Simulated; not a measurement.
Below is a relaxed structure of TaTi₃Si₈. The cell was found from a structure generator's guess, not taken from experiment.

All numbers below come from DFT PBE, scalar-relativistic, plane waves, PAW. Cutoff 420 eV, Γ-centred mesh, Gaussian smearing, no spin polarisation.

```
CELL_PARAMETERS angstrom
2.41078 -4.29000 0.00000
2.41078 4.29000 0.00000
0.00000 0.00000 8.29323
ATOMIC_POSITIONS crystal
Ti 0.50000 0.50000 0.50000
Ti 0.00000 0.50000 0.24994
Ti 0.50000 0.00000 0.75006
Ta 0.00000 0.00000 0.00000
Si 0.50000 0.50000 0.83482
Si 0.00000 0.00000 0.33988
Si 0.50000 0.50000 0.16518
Si 0.00000 0.00000 0.66012
Si 0.00000 0.50000 0.90539
Si 0.50000 0.00000 0.41373
Si 0.00000 0.50000 0.58627
Si 0.50000 0.00000 0.09461
```

The zero of energy is the elements' standard structures at the same level; no fitted shifts are applied.

Problem. What space group does it have?

Solution. C222 (No. 21). Conventional cell: a = 4.822 Å, b = 8.580 Å, c = 8.293 Å. Ti on a site of symmetry 222 has 4 Si at 2.56 Å, 6 Si at 2.75–2.78 Å and 4 Ti at 3.22 Å; Ti on a site of symmetry 2 is surrounded by 4 Si at 2.56–2.57 Å, 6 Si at 2.73–2.86 Å, 2 Ta at 3.22 Å and 2 Ti at 3.22 Å; Ta is surrounded by 4 Si at 2.58 Å, 6 Si at 2.77–2.82 Å and 4 Ti at 3.22 Å; around Si on its first site lie 2 Si at 2.53 Å, 2 Ti at 2.56 Å, 3 Si at 2.74–2.81 Å, 2 Ta at 2.77 Å, 1 Ti at 2.78 Å and 4 Si at 3.21–3.27 Å; 3 more sites not described.

Problem. How far does it lie from the elements in energy?

Solution. −0.54 eV/atom. It lies below the elements, which doesn't yet make it stable against other compounds or structures.

Problem. Is it a metal?

Solution. Yes, bands cross the Fermi level on the 10×10×6 mesh.

The last run used a 10×10×6 mesh (in the run's order of axes) for its 12-atom cell and Gaussian smearing of 0.10 eV. These runs have no spin–orbit coupling, which can matter for Ta. Symmetry constrained the relaxation, so the result can be a saddle point.

Wall time of the runs with 12 atoms in the input, where recorded: PBE single point (2 runs), 6.4 to 23 s each; PBE cell relaxation (2 runs), 34 s to 6.9 min each. They ran on 4 threads of Intel Xeon at 2.5 GHz (Skylake/Cascade Lake). Launch command: `dft run input.yaml --threads 4 --pin off --max-ram 8192MiB --backend cpu --events-out ev --progress --plain --runs-dir out`. Each time covers all that its run computed. The hosts were shared with other jobs. The program was a development build.
